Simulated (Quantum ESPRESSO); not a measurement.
# GaF (F-43m) in Quantum ESPRESSO: settings compared, part 2 of 2

Quantum ESPRESSO 7.5.

## 3. Phonons, PBEsol

The input, pw.in:

```
&CONTROL
  calculation = 'scf'
  prefix = 'pwscf'
  outdir = './tmp'
  pseudo_dir = './pseudo'
  tprnfor = .true.
  tstress = .true.
  disk_io = 'low'
/
&SYSTEM
  ibrav = 0
  nat = 2
  ntyp = 2
  ecutwfc = 56
  ecutrho = 448
  nbnd = 20
  occupations = 'smearing'
  smearing = 'fd'
  degauss = 0.00367493
/
&ELECTRONS
  conv_thr = 4d-10
  electron_maxstep = 120
  mixing_beta = 0.5
/
ATOMIC_SPECIES
Ga    69.7230 ga_pbesol_v1.4.uspp.F.UPF
F     18.9984 f_pbesol_v1.4.uspp.F.UPF
CELL_PARAMETERS angstrom
   0.0000000000    2.5769602800    2.5769602800
   2.5769602800    0.0000000000    2.5769602800
   2.5769602800    2.5769602800    0.0000000000
ATOMIC_POSITIONS crystal
Ga     0.2500000000    0.2500000000    0.2500000000
F      0.0000000000    0.0000000000    0.0000000000
K_POINTS automatic
4 4 4 1 1 1
```

The input, relax.in:

```
&CONTROL
  calculation = 'vc-relax'
  prefix = 'pwscf'
  outdir = './tmp'
  pseudo_dir = './pseudo'
  tprnfor = .true.
  tstress = .true.
  disk_io = 'low'
  nstep = 40
  forc_conv_thr = 0.0001
  etot_conv_thr = 1d-06
/
&SYSTEM
  ibrav = 0
  nat = 2
  ntyp = 2
  ecutwfc = 56
  ecutrho = 448
  nbnd = 20
  occupations = 'smearing'
  smearing = 'fd'
  degauss = 0.00367493
/
&ELECTRONS
  conv_thr = 4d-10
  electron_maxstep = 120
  mixing_beta = 0.5
/
&IONS
  ion_dynamics = 'bfgs'
/
&CELL
  cell_dynamics = 'bfgs'
  press = 0
  press_conv_thr = 0.2
/
ATOMIC_SPECIES
Ga    69.7230 ga_pbesol_v1.4.uspp.F.UPF
F     18.9984 f_pbesol_v1.4.uspp.F.UPF
CELL_PARAMETERS angstrom
   0.0000000000    2.5769602800    2.5769602800
   2.5769602800    0.0000000000    2.5769602800
   2.5769602800    2.5769602800    0.0000000000
ATOMIC_POSITIONS crystal
Ga     0.2500000000    0.2500000000    0.2500000000
F      0.0000000000    0.0000000000    0.0000000000
K_POINTS automatic
4 4 4 1 1 1
```

The input, gamma.in:

```
&CONTROL
  calculation = 'bands'
  prefix = 'pwscf'
  outdir = './tmp'
  pseudo_dir = './pseudo'
  disk_io = 'low'
  verbosity = 'high'
/
&SYSTEM
  ibrav = 0
  nat = 2
  ntyp = 2
  ecutwfc = 56
  ecutrho = 448
  nbnd = 20
  occupations = 'smearing'
  smearing = 'fd'
  degauss = 0.00367493
/
&ELECTRONS
  conv_thr = 1d-08
  electron_maxstep = 120
  mixing_beta = 0.5
  diago_full_acc = .true.
  startingwfc = 'random'
/
ATOMIC_SPECIES
Ga    69.7230 ga_pbesol_v1.4.uspp.F.UPF
F     18.9984 f_pbesol_v1.4.uspp.F.UPF
CELL_PARAMETERS angstrom
   0.0000000000    2.7674306552    2.7674306552
   2.7674306552    0.0000000000    2.7674306552
   2.7674306552    2.7674306552    0.0000000000
ATOMIC_POSITIONS crystal
Ga     0.2500000000    0.2500000000    0.2500000000
F      0.0000000000    0.0000000000    0.0000000000
K_POINTS crystal
1
0.0 0.0 0.0 1
```

The input, scf2.in:

```
&CONTROL
  calculation = 'scf'
  prefix = 'pwscf'
  outdir = './tmp'
  pseudo_dir = './pseudo'
  tprnfor = .true.
  tstress = .true.
  disk_io = 'low'
/
&SYSTEM
  ibrav = 0
  nat = 2
  ntyp = 2
  ecutwfc = 56
  ecutrho = 448
  nbnd = 20
  occupations = 'fixed'
/
&ELECTRONS
  conv_thr = 1d-13
  electron_maxstep = 120
  mixing_beta = 0.5
  startingpot = 'file'
/
ATOMIC_SPECIES
Ga    69.7230 ga_pbesol_v1.4.uspp.F.UPF
F     18.9984 f_pbesol_v1.4.uspp.F.UPF
CELL_PARAMETERS angstrom
   0.0000000000    2.7674306552    2.7674306552
   2.7674306552    0.0000000000    2.7674306552
   2.7674306552    2.7674306552    0.0000000000
ATOMIC_POSITIONS crystal
Ga     0.2500000000    0.2500000000    0.2500000000
F      0.0000000000    0.0000000000    0.0000000000
K_POINTS automatic
4 4 4 1 1 1
```

The input, ph.in:

```
phonons of GaF
&INPUTPH
  prefix = 'pwscf'
  outdir = './tmp'
  tr2_ph = 1d-18
  fildyn = 'dyn'
  niter_ph = 90
  alpha_mix(1) = 0.7
  epsil = .true.
/
0.0000000000 0.0000000000 0.0000000000
```

The input, dynmat.in:

```
&INPUT
  fildyn = 'dyn'
  asr = 'crystal'
  lperm = .true.
  filout = 'dynmat.disp'
  fileig = 'dynmat.eig'
/
```

The input, dynmat_lo.in:

```
&INPUT
  fildyn = 'dyn'
  asr = 'crystal'
  filout = 'dynmat_lo.disp'
  fileig = 'dynmat_lo.eig'
  q(1) = 0
  q(2) = 0
  q(3) = 1
/
```

Potentials or basis: GBRV 1.5 PBEsol.

Run with:

```sh
$ OMP_NUM_THREADS=1 pw.x -in pw.in > pw.out
$ OMP_NUM_THREADS=1 pw.x -in relax.in > relax.out
$ OMP_NUM_THREADS=1 pw.x -in gamma.in > gamma.out
$ OMP_NUM_THREADS=1 pw.x -in scf2.in > scf2.out
$ OMP_NUM_THREADS=1 ph.x -in ph.in > ph.out
$ OMP_NUM_THREADS=1 dynmat.x -in dynmat.in > dynmat.out
$ OMP_NUM_THREADS=1 dynmat.x -in dynmat_lo.in > dynmat_lo.out
```

pw.out:

```text
This program is part of the open-source Quantum ESPRESSO suite
     for quantum simulation of materials; please cite
[... 9 lines left out ...]
     --------------------
     sticks:   dense  smooth     PW     G-vecs:    dense   smooth      PW
     Sum        1483     745    223                37117    13107    2229

     Using Slab Decomposition

     bravais-lattice index     =            0
     lattice parameter (alat)  =       6.8869  a.u.
     unit-cell volume          =     230.9669 (a.u.)^3
     number of atoms/cell      =            2
     number of atomic types    =            2
     number of electrons       =        26.00
     number of Kohn-Sham states=           20
     kinetic-energy cutoff     =      56.0000  Ry
     charge density cutoff     =     448.0000  Ry
     scf convergence threshold =      4.0E-10
     mixing beta               =       0.5000
     number of iterations used =            8  plain     mixing
     Exchange-correlation= SLA  PW   PSX  PSC
                           (   1   4  10   8   0   0   0)

     celldm(1)=   6.886865  celldm(2)=   0.000000  celldm(3)=   0.000000
     celldm(4)=   0.000000  celldm(5)=   0.000000  celldm(6)=   0.000000

     crystal axes: (cart. coord. in units of alat)
               a(1) = (   0.000000   0.707107   0.707107 )
               a(2) = (   0.707107   0.000000   0.707107 )
               a(3) = (   0.707107   0.707107   0.000000 )

     reciprocal axes: (cart. coord. in units 2 pi/alat)
               b(1) = ( -0.707107  0.707107  0.707107 )
               b(2) = (  0.707107 -0.707107  0.707107 )
               b(3) = (  0.707107  0.707107 -0.707107 )

     PseudoPot. # 1 for Ga read from file:
     ga_pbesol_v1.4.uspp.F.UPF
     Pseudo is Ultrasoft + core correction, Zval = 19.0
     Generated by new atomic code, or converted to UPF format
     Using radial grid of  871 points,  6 beta functions with:
                l(1) =   0
                l(2) =   0
                l(3) =   1
                l(4) =   1
                l(5) =   2
                l(6) =   2
     Q(r) pseudized with  8 coefficients,  rinner =    1.250   1.250   1.250
                                                       1.250   1.250

     PseudoPot. # 2 for F  read from file:
     f_pbesol_v1.4.uspp.F.UPF
     Pseudo is Ultrasoft, Zval =  7.0
     Generated by new atomic code, or converted to UPF format
[... 25 lines left out ...]
        k(    5) = (   0.4419417   0.0883883   0.0883883), wk =   0.1875000
        k(    6) = (  -0.0883883  -0.4419417   0.6187184), wk =   0.3750000
        k(    7) = (   0.0883883  -0.2651650   0.4419417), wk =   0.3750000
        k(    8) = (  -0.6187184   0.0883883   0.0883883), wk =   0.1875000
        k(    9) = (   0.2651650   0.2651650   0.2651650), wk =   0.0625000
        k(   10) = (  -0.2651650  -0.2651650   0.7954951), wk =   0.1875000

     Dense  grid:    37117 G-vectors     FFT dimensions: (  48,  48,  48)

     Smooth grid:    13107 G-vectors     FFT dimensions: (  36,  36,  36)

     Check: negative core charge=   -0.000001

     Initial potential from superposition of free atoms

     starting charge      25.0000, renormalised to      26.0000
     Starting wfcs are   16 randomized atomic wfcs +    4 random wfcs

     Self-consistent Calculation

     iteration #  1     ecut=    56.00 Ry     beta= 0.50
     Davidson diagonalization with overlap
     ethr =  1.00E-02,  avg # of iterations =  5.0

     total energy              =    -462.02127252 Ry
     estimated scf accuracy    <       3.43309333 Ry
[... 57 lines left out ...]
     iteration # 10     ecut=    56.00 Ry     beta= 0.50
     Davidson diagonalization with overlap
     ethr =  2.24E-11,  avg # of iterations =  2.8

     End of self-consistent calculation

          k = 0.0884 0.0884 0.0884 (  1630 PWs)   bands (ev):

   -87.1264 -87.1264 -87.1264 -17.6059  -7.7385  -7.7385  -7.7288  -7.6501
    -7.6501   0.2562   1.1068   1.1068   2.3236  12.2436  13.3806  13.3806
    18.5755  19.9740  19.9740  20.0800

          k = 0.2652 0.2652-0.0884 (  1630 PWs)   bands (ev):

   -87.1264 -87.1264 -87.1264 -17.5389  -7.7172  -7.7169  -7.6621  -7.6523
    -7.6333  -0.7336   0.7407   1.0034   4.1919   9.9555  12.3050  13.5163
    18.2122  18.7402  19.9415  22.1901

          k =-0.2652-0.2652 0.4419 (  1633 PWs)   bands (ev):
[... 19 lines left out ...]
   -87.1264 -87.1264 -87.1264 -17.4734  -7.7002  -7.6823  -7.6535  -7.6377
    -7.5755  -0.8851   0.1853   0.5321   6.4552   8.6591  10.8008  12.3378
    16.0309  20.6509  21.1714  24.2757

          k = 0.0884-0.2652 0.4419 (  1634 PWs)   bands (ev):

   -87.1264 -87.1264 -87.1264 -17.5003  -7.7089  -7.6964  -7.6590  -7.6386
    -7.6009  -0.9229   0.4389   0.7889   5.3752   9.1832  11.3915  13.0458
    16.7933  19.8473  20.8853  23.0960

          k =-0.6187 0.0884 0.0884 (  1644 PWs)   bands (ev):

   -87.1264 -87.1264 -87.1264 -17.4738  -7.7006  -7.6660  -7.6587  -7.6291
    -7.6011  -0.9556   0.3703   0.5314   6.3408   8.0782  11.8831  12.9729
    14.1837  19.1381  23.9859  25.3404

          k = 0.2652 0.2652 0.2652 (  1634 PWs)   bands (ev):
[... 7 lines left out ...]
   -87.1264 -87.1264 -87.1264 -17.4843  -7.7103  -7.6862  -7.6527  -7.6418
    -7.5778  -0.9490   0.2046   0.7644   6.0100   8.8800  10.6525  13.1971
    16.4357  20.3725  21.0910  23.3613

     the Fermi energy is     7.2853 ev

!    total energy              =    -463.52017719 Ry
     estimated scf accuracy    <          1.3E-10 Ry
     smearing contrib. (-TS)   =      -0.00000000 Ry
     internal energy E=F+TS    =    -463.52017718 Ry

     The total energy is F=E-TS. E is the sum of the following terms:
     one-electron contribution =    -402.43819829 Ry
     hartree contribution      =     210.94672166 Ry
     xc contribution           =     -57.11943641 Ry
     ewald contribution        =    -214.90926414 Ry

     convergence has been achieved in  10 iterations

     Forces acting on atoms (cartesian axes, Ry/au):

     atom    1 type  1   force =     0.00000000    0.00000000    0.00000000
     atom    2 type  2   force =     0.00000000    0.00000000    0.00000000

     Total force =     0.000000     Total SCF correction =     0.000000

     Computing stress (Cartesian axis) and pressure

          total   stress  (Ry/bohr**3)                   (kbar)     P=      106.88
   0.00072653  -0.00000000   0.00000000          106.88       -0.00        0.00
  -0.00000000   0.00072653  -0.00000000           -0.00      106.88       -0.00
   0.00000000  -0.00000000   0.00072653            0.00       -0.00      106.88

=------------------------------------------------------------------------------=
   JOB DONE.
=------------------------------------------------------------------------------=
```

gamma.out:

```text
This program is part of the open-source Quantum ESPRESSO suite
     for quantum simulation of materials; please cite
         "P. Giannozzi et al., J. Phys.:Condens. Matter 21 395502 (2009);
         "P. Giannozzi et al., J. Phys.:Condens. Matter 29 465901 (2017);
         "P. Giannozzi et al., J. Chem. Phys. 152 154105 (2020);
     in publications or presentations arising from this work. More details at

[... 350 lines left out ...]

   -89.4417 -89.4417 -89.4417 -18.6847  -9.9836  -9.9836  -9.9836  -9.9472
    -9.9472  -0.6702  -0.1934  -0.1934  -0.1934  10.2250  10.2250  10.2250
    13.7849  17.2233  17.2233  17.2233

=------------------------------------------------------------------------------=
   JOB DONE.
=------------------------------------------------------------------------------=
```

Results:

```yaml
Free_energy: -6306.7491 eV
Relaxed_volume: 21.19 Å³/atom
Relaxed_cell: a = 3.914 Å, b = 3.914 Å, c = 3.914 Å, α = 60.00°, β = 60.00°, γ = 60.00°
Space_group_after_relaxing_to_0.05_Å: F-43m (No. 216)
Pressure_after_relaxing: 0.2 GPa
Electronic_dielectric_tensor_diagonal: 4.51
Born_charges_mean_of_the_diagonal: Ga +1.51; F -1.50 e
Highest_phonon_frequency_at_Γ_LO-TO_splitting_left_out: 79 cm⁻¹
Static_dielectric_tensor_diagonal: 32.82
```

The path:
```tsv
step	energy change (eV)	largest force (eV/Å)	pressure (GPa)	volume (Å³)
1	0.0000	0.0000	10.69	34.23
2	-0.1053	0.0000	7.24	36.12
3	-0.1813	0.0000	4.12	38.29
4	-0.2282	0.0000	0.66	41.59
5	-0.2298	0.0000	0.09	42.28
6	-0.2298	0.0000	0.00	42.39
7	-0.2298	0.0000	0.00	42.39
```

Final structure:
```yaml
crystal:
  lattice:
    - [0.00000, 2.76743, 2.76743]
    - [2.76743, 0.00000, 2.76743]
    - [2.76743, 2.76743, 0.00000]
  atoms:
    - { symbol: Ga, position: [0.25000, 0.25000, 0.25000] }
    - { symbol: F, position: [0.00000, 0.00000, 0.00000] }
```

Levels at points of the mesh, in eV from the valence-band top:
```
           k point  band 9  band 10  band 11  band 12  band 13  band 14  band 15  band 16  band 17  band 18
(0.12, 0.12, 0.12)  -13.44    -4.69    -3.71    -3.71    -3.04     5.76     6.74     6.74    11.12    13.18
```

Phonon frequencies in cm⁻¹ (negative: imaginary):
```
              q point        frequencies
(0.000, 0.000, 0.000)  -3 -3 -3 79 79 79
```

Electronic dielectric tensor:
```
4.51 0.00 0.00
0.00 4.51 0.00
0.00 0.00 4.51
```

Born effective charge tensors (e):
atom 1, Ga
```
1.51 0.00 0.00
0.00 1.51 0.00
0.00 0.00 1.51
```
atom 2, F
```
-1.50  0.00  0.00
 0.00 -1.50  0.00
 0.00  0.00 -1.50
```

Optical modes at Γ, degenerate ones joined, polar ones without the macroscopic field:
```csv
cm⁻¹,components,symmetry,active in,"IR intensity, summed ((D/Å)²/amu)"
79,3,T2,IR and Raman,10.54
```

Zone-centre frequencies without and with the macroscopic field along z (cm⁻¹):
```
                optical modes in rising order
       without                       79 79 79
with the field                      79 79 213
```

Static dielectric tensor, electrons and zone-centre modes:
```
32.82  0.00  0.00
 0.00 32.82  0.00
 0.00  0.00 32.82
```

Caveat: the volume moved by over 15 % at a fixed basis, so the end points are rough.
